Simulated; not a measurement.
**CuTe$_{2}$: relaxation**

input.yaml:

```yaml
crystal:
  lattice:
    - [6.433893, 0.0, 0.0]
    - [0.0, 6.433893, 0.0]
    - [0.0, 0.0, 6.433893]
  atoms:
    - { symbol: Te, position: [0.38, 0.38, 0.38] }
    - { symbol: Te, position: [0.12, 0.62, 0.88] }
    - { symbol: Te, position: [0.88, 0.12, 0.62] }
    - { symbol: Te, position: [0.62, 0.88, 0.12] }
    - { symbol: Te, position: [0.62, 0.62, 0.62] }
    - { symbol: Te, position: [0.88, 0.38, 0.12] }
    - { symbol: Te, position: [0.12, 0.88, 0.38] }
    - { symbol: Te, position: [0.38, 0.12, 0.88] }
    - { symbol: Cu, position: [0.0, 0.0, 0.0] }
    - { symbol: Cu, position: [0.5, 0.0, 0.5] }
    - { symbol: Cu, position: [0.5, 0.5, 0.0] }
    - { symbol: Cu, position: [0.0, 0.5, 0.5] }
  symmetry: { tolerance: 0.0003 }
kpoints:
  mp_grid: { grid: [5, 5, 5], shift: [0, 0, 0] }
magnetization:
  spin_polarized: false
scf:
  occupations: { method: fermi_dirac }
  lower_state_search: "off"
hamiltonian:
  pseudopotentials: { kind: paw }
  xc: pbe
basis:
  ecutwfc: 420
  fft_grid_basis: typed
relax:
  max_steps: 80
  cell: { p_target: 0.0 }
output:
  forces: true
  stress: true
  eigenvalues: true
  bader: true
  populations: true
  elf: true
  write_potential: true
  volumetric_format: npy
  dos:
    e_range: [-12, 8]
    de: 0.05
    projected: { site_lists: { Cu: [Cu], Te: [Te] } }
checkpoint:
  read: saved_state
```

Launch command:

```bash
dft run input.yaml --threads 2 --pin off --max-ram 2560MiB --backend cpu --events-out ev --progress --plain --runs-dir out
```

Origin of the cell: a known structure type with other elements, at an estimated volume, so it need not be a known compound.

The smearing width isn't typed, so it takes its default of 0.1 eV.

The saved state is a converged single point of the same cell.

Steps («new basis» is an SCF on plane waves selected anew at the same cell):

```tsv
step	ΔF (meV/atom)	max force component (eV/Å)	P (GPa)	volume (Å³)	SCF iterations	step was
1	0.0	0.509	8.74	266.33	6	accepted
2	-43.1	0.256	-3.11	307.26	8	accepted
3	-63.1	0.122	-0.65	295.64	6	accepted
4	-65.4	0.013	0.46	292.62	6	accepted
5	-65.6	0.007	0.10	294.18	6	accepted
6	-65.6	0.001	0.02	294.79	6	accepted
7	-66.2	0.001	0.00	294.79	8	new basis
```

Before:

Space group Pa-3 (No. 205); the run's cell has a = 6.434 Å, b = 6.434 Å, c = 6.434 Å, α = 90.00°, β = 90.00°, γ = 90.00°. Shortest distances: Te–Te 2.67 Å, Cu–Te 2.68 Å.

The relaxed structure.

Space group Pa-3 (No. 205); the run's cell has a = 6.655 Å, b = 6.655 Å, c = 6.655 Å, α = 90.00°, β = 90.00°, γ = 90.00°. Shortest distances: Cu–Te 2.76 Å, Te–Te 2.83 Å.

```yaml
crystal:
  lattice:
    - [6.65532, 0.00000, 0.00000]
    - [0.00000, 6.65532, 0.00000]
    - [0.00000, 0.00000, 6.65532]
  atoms:
    - { symbol: Te, position: [0.37739, 0.37739, 0.37739] }
    - { symbol: Te, position: [0.12261, 0.62261, 0.87739] }
    - { symbol: Te, position: [0.87739, 0.12261, 0.62261] }
    - { symbol: Te, position: [0.62261, 0.87739, 0.12261] }
    - { symbol: Te, position: [0.62261, 0.62261, 0.62261] }
    - { symbol: Te, position: [0.87739, 0.37739, 0.12261] }
    - { symbol: Te, position: [0.12261, 0.87739, 0.37739] }
    - { symbol: Te, position: [0.37739, 0.12261, 0.87739] }
    - { symbol: Cu, position: [0.00000, 0.00000, 0.00000] }
    - { symbol: Cu, position: [0.50000, 0.00000, 0.50000] }
    - { symbol: Cu, position: [0.50000, 0.50000, 0.00000] }
    - { symbol: Cu, position: [0.00000, 0.50000, 0.50000] }
```

| Quantity | Value |
| --- | --- |
| Free energy lowered by | 66.2 meV/atom |
| Volume change | 10.68 % |
| Final pressure | 0.00 GPa |
| Relaxation steps listed | 7 |

Caveats: no moments, though an odd count or open d shells may carry them; no spin-orbit coupling, though heavy elements are present; the relaxation held the start's symmetry, so the end may be a saddle point.

Time: 4.4 min on 2 threads of Arm Neoverse N1, with other jobs on the host, peak memory 0.91 GiB, from a saved density.
